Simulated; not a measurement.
Theory: DFT PBE, scalar-relativistic, plane waves, PAW. All cells share a 420 eV cutoff and Γ-centred k meshes spaced at most about 0.3 Å⁻¹ (about 0.25 or finer for metals, 2π included). No spin polarisation in the final relaxations.

All energies are static (0 K, no zero-point motion).

Two forms of ScAl3 were relaxed alike.

A.

```xyz
4
Lattice="5.6835 0.0000 0.0000 -2.8417 4.9221 0.0000 0.0000 0.0000 2.8606" Properties=species:S:1:pos:R:3 pbc="T T T"
Sc    0.0000    0.0000    0.0000
Al    2.8417    0.0000    0.0000
Al   -1.4209    2.4610    0.0000
Al    1.4209    2.4610    0.0000
```

B.

```xyz
4
Lattice="1.5275 0.8819 9.2682 -1.5275 0.8819 9.2682 0.0000 -1.7638 9.2682" Properties=species:S:1:pos:R:3 pbc="T T T"
Sc    0.0000    0.0000    0.0000
Al    0.0000    0.0000   20.9587
Al    0.0000    0.0000   13.9023
Al    0.0000    0.0000    6.8460
```

Question: Which would you expect to be lower, and how large is the difference?

Answer: B is lower, by 192 meV/atom. A has space group P6/mmm (No. 191), 20.0 Å³/atom and no gap on its mesh; B has Sc and Al ordered on fcc sites, space group R-3m (No. 166), 18.7 Å³/atom and no gap. Counting all near atoms (those within 1.25 times the shortest distance at each site), A has Sc 8, Al 8 and B has Sc 12, Al 12. The denser one is the lower, and pressure would at first widen the difference. Both come from invented guesses. A third cell relaxed alike, in Pm-3m, lies 0.37 eV/atom below the lower of the two.

Cells relaxed within their symmetry can be saddle points.

Run times: 3 of the runs behind this (PBE cell relaxation; inputs of 4 atoms) took 26 s to 2.1 min of wall time each, on one thread of AMD EPYC 7R43 (Zen 3) or Intel Xeon Platinum 8259CL (Skylake/Cascade Lake). Launch command: `dft run input.yaml --threads 1 --pin off --max-ram 2560MiB --backend cpu --events-out ev --progress --plain --runs-dir out`. The hosts were shared, and the program was a development build.
